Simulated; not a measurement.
**Be, dhcp: geometry optimisation**

Computed with DFT, PBEsol, plane waves (420 eV) with PAW, scalar-relativistic. The PAW files were generated under PBE, with cores re-solved for the functional.

k-point mesh 16×16×5, Fermi-Dirac smearing 0.1 eV, no spin polarisation. Cell and atoms relax.

Starting structure:

```yaml
crystal:
  lattice:
    - [2.2554104699, 0.0, 0.0]
    - [-1.127705235, 1.9532427629, 0.0]
    - [0.0, 0.0, 7.3661705948]
  atoms:
    - { symbol: Be, position: [0.0, 0.0, 0.0] }
    - { symbol: Be, position: [0.0, 0.0, 0.5] }
    - { symbol: Be, position: [0.3333333333, 0.6666666667, 0.25] }
    - { symbol: Be, position: [0.6666666667, 0.3333333333, 0.75] }
hamiltonian:
  xc: pbesol
  pseudopotentials:
    kind: paw
    paw:
      Be: "pseudopotentials/Be.paw"
basis:
  ecutwfc: 420
  fft_grid_basis: typed
kpoints:
  mp_grid: { grid: [16, 16, 5], shift: [0, 0, 0] }
magnetization:
  spin_polarized: false
scf:
  occupations: { method: fermi_dirac, width: 0.1 }
relax:
  max_steps: 60
  f_tol: 0.01
  cell: {}
output:
  write_density: true
  write_potential: true
  elf: true
  volumetric_format: npy
```

Question: What cell does the relaxation end in?

Answer: P6_3/mmc with a = 2.247 Å, c = 7.160 Å (c/a = 3.186); 7.83 Å³ per atom against 8.11 at the start (-3.5 %).

Question: How much energy does the relaxation gain?

Answer: 8.0 meV per atom.

Path of the relaxation (the plane waves are chosen anew near the end, which can shift the energy a little):

| step | E − E(final) (meV/atom) | V (Å³/atom) | P (GPa) | max force (eV/Å) |
| --- | --- | --- | --- | --- |
| 0 | 7.95 | 8.113 | -4.29 | 0.000 |
| 1 | 0.56 | 7.937 | -1.64 | 0.000 |
| 2 | -0.02 | 7.844 | -0.23 | 0.000 |
| 3 | -0.04 | 7.828 | 0.00 | 0.000 |
| 4 | 0.00 | 7.828 | -0.01 | 0.000 |

Cost: the PBEsol relaxation behind this (4 atoms in its input) took 3.8 s (wall time) on 2 threads of Intel Xeon Platinum 8259CL (Skylake/Cascade Lake). The host was shared with other jobs. The program was a development build.
